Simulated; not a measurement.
**Single run: ScClO**

Run with:

```bash
dft run input.yaml --threads 1 --pin off --max-ram 2560MiB --backend cpu --events-out ev --progress --plain --runs-dir out
```

input.yaml:

```yaml
crystal:
  lattice:
    - [3.469173, -0.03278936, 0.03014501]
    - [-0.0365186, 3.79938502, -0.08659384]
    - [0.07386647, -0.19051913, 8.53992431]
  atoms:
    - { symbol: cl, position: [0.225892, 0.224443, 0.173051] }
    - { symbol: Cl, position: [0.753658, 0.733825, 0.828313] }
    - { symbol: O, position: [0.756801, 0.756652, 0.460233] }
    - { symbol: O, position: [0.209159, 0.254881, 0.525085] }
    - { symbol: Sc, position: [0.751541, 0.270279, 0.402291] }
    - { symbol: Sc, position: [0.253694, 0.786948, 0.610203] }
kpoints:
  mp_grid: { grid: [5, 5, 2], shift: [0.0, 0.0, 0.5] }
magnetization:
  spin_polarized: false
scf:
  occupations: { method: fermi_dirac }
  max_iter: 80
hamiltonian:
  pseudopotentials: { kind: paw }
  xc: r2scan
basis:
  ecutwfc: 500
output:
  forces: true
  stress: true
  eigenvalues: true
```

Origin of the cell: a known structure type with other elements, at an estimated volume, so it need not be a known compound.

Output:

```
Error: YAML parse error: error: line 7 column 17: `cl` is not an element symbol (H … Og, case-exact)
 --> <input>:7:17
  |
5 |     - [0.073866, -0.190519, 8.539924]
6 |   atoms:
7 |     - { symbol: cl, position: [0.225892, 0.224443, 0.173051] }
  |                 ^ `cl` is not an element symbol (H … Og, case-exact)
8 |     - { symbol: Cl, position: [0.753658, 0.733825, 0.828313] }
9 |     - { symbol: O, position: [0.756801, 0.756652, 0.460233] }
  |
```

Question: What is wrong with this input?

Answer: It holds an unknown element: `crystal.atoms[0].symbol` typed as cl. The program refused the input.

Cost: the run behind this (6 atoms in its input) lasted 0.02 s of wall time on one thread (processor not recorded). The program was a development build.
